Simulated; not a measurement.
**Two states of Fe$_{2}$Mo**

```
Mo Fe
1.0
     4.62021   -0.00100   -0.01987
    -2.31097    4.02590    0.02665
    -0.03302    0.03208    7.71758
Mo Fe
4 8
Direct
  0.36991 0.70129 0.56084
  0.69139 0.34748 0.06752
  0.33289 0.68176 0.92353
  0.66390 0.35349 0.41995
  0.00076 0.02433 0.49590
  0.01496 0.00254 0.00529
  0.16597 0.33128 0.25059
  0.82269 0.16511 0.76968
  0.64861 0.81351 0.23978
  0.82453 0.69609 0.74785
  0.16843 0.84446 0.23953
  0.35417 0.17355 0.76519
```

Method: PBE; PAW, plane waves to 420 eV, 5×5×3 (shifted by 0.5, 0.5, 0 steps) mesh, fermi-dirac occupations (width 0.1 eV), atoms fixed.

State A: Fe5 down, Fe6 up, Fe7 up, Fe8 down, Fe9 up, Fe10 down, Fe11 up, Fe12 down (collinear spin). State B: Fe5 down, Fe7 up, Fe8 up, Fe9 up, Fe10 up, Fe11 up, Fe12 up (collinear spin).

Problem. Which state is lower, and how do they differ?

Solution. State B is lower by 10.8 meV an atom at zero smearing; in free energy at this smearing B lies -7.5 meV an atom from A.

```tsv
state	free energy (meV/atom)	largest moment in a small sphere (μB)	net moment (μB/cell)	gap on mesh (eV)	pressure (GPa)	largest force (eV/Å)
A	7.5	1.10	1.01	metal	8.6	2.46
B	0.0	1.07	4.83	metal	8.9	2.46
```

Origin: a strained cell with displaced atoms, so it need not be a known compound. Caveats: the k mesh is coarse if the cell is a metal; atoms or cell far from equilibrium.

Run times: of two timed runs behind this (inputs of 12 atoms), the shorter needed 5.1 min of wall time and the longer 6.2 min, on 2 threads of Arm Neoverse V2. Launch command: `dft run input.yaml --threads 2 --pin off --max-ram 5120MiB --backend cpu --events-out ev --progress --plain --runs-dir out`. The hosts were shared with other jobs. The program was a development build.
